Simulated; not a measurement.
Sb started on a Ga site and Sb started on a Ga site, 6.93 Å apart on the ideal sites in zincblende GaAs, 64 atoms, charge 0

All numbers come from an electronic-structure code (PAW, plane waves, no spin–orbit coupling) at the single k point (¼, ¼, ¼) without its symmetry partners. The atoms were relaxed with PBEsol in a fixed cell; other functionals are single points on those atoms unless said otherwise. The valence top and gap of the host come from its small cell on a dense mesh, with the band extrema sought between the mesh points, lined up by the mean potential, PBEsol gap 0.42 eV, r²SCAN gap 0.99 eV.

Cell: a = 11.320 Å, b = 11.320 Å, c = 11.320 Å, α = 90.00°, β = 90.00°, γ = 90.00°.

Nearest atoms after relaxation, from the placed atom (for vacancies from the middle of the vacant sites): As at 2.67 Å, As at 2.67 Å, As at 2.72 Å, As at 2.75 Å, Ga at 3.59 Å.

Chemical potentials μ are those of reference phases of the elements at zero temperature by the same functional (the usual solids, diamond for C, grey Sn, and the molecules H2, N2, O2, F2, Cl2, Br2 and S8).

```
functional  E(defect) − E(host) − Σ nμ + q·E_VBM (eV)  monopole (eV)  alignment (eV)  formation energy at E_F = VBM (eV)  moment (μB)            wall time, shared host
    PBEsol                                       4.42           0.00            0.00                                4.42  0 (no spin)  16 s on NVIDIA H100 (relaxation)
```

(1) Estimate the formation energy and moment that r²SCAN gives on these atoms.

r²SCAN one-electron levels near the gap (the ten most localised at most), from the host's valence top:

```
level (eV)  spin  filling  atoms sharing it  element of the atom with most weight
     -0.26  both     2.00              52.9                                spread
     -0.25  both     2.00              53.1                                spread
      0.64  both     2.00              11.7                                    As
      0.69  both     2.00              11.7                                    Sb
```

All elements are taken at their own reference at once; growth conditions shift these energies, within the limits that competing phases set.

One k point and a cell of this size can leave errors of several tenths of an eV in such numbers.

Answers

(1) 5.44 eV at E_F = VBM, moment 0 (no spin).
